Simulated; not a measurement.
# Relaxing YbO in the rocksalt type

First guess:

```xyz
2
Lattice="0.0000 2.3184 2.3184 2.3184 0.0000 2.3184 2.3184 2.3184 0.0000" Properties=species:S:1:pos:R:3 pbc="T T T"
Yb    0.0000    0.0000    0.0000
O     2.3184    2.3184    2.3184
```

These are results of an electronic-structure code, DFT, PBE, PAW with the program's default frozen-core files, scalar-relativistic, not measurements.

Cell and atoms relax within the symmetry of the start on a 15×15×15 k mesh with 0.05 eV Fermi–Dirac smearing.

The start is built from a prototype, known or not as a phase of this compound; the cutoff is 420 eV.

Where the f shell is localised, expect the real compound to differ from this run without U.

Spin–orbit coupling is left out, though it moves levels of the heavy atoms by tenths of an eV or more.

What is the pressure of the first guess?

17.19 GPa.

What does it relax to?

a = 4.819 Å, b = 4.819 Å, c = 4.819 Å, α = 90.00°, β = 90.00°, γ = 90.00° (conventional cell), 13.99 Å³ per atom:
```xyz
2
Lattice="0.0000 2.4093 2.4093 2.4093 0.0000 2.4093 2.4093 2.4093 0.0000" Properties=species:S:1:pos:R:3 pbc="T T T"
Yb    0.0000    0.0000    0.0000
O     2.4093    2.4093    2.4093
```

How much energy does the relaxation release?

73 meV/atom.

Time and hardware: the run behind this (2 atoms in its input) took 29 s of wall time on one thread (processor not recorded). The program was a development build.
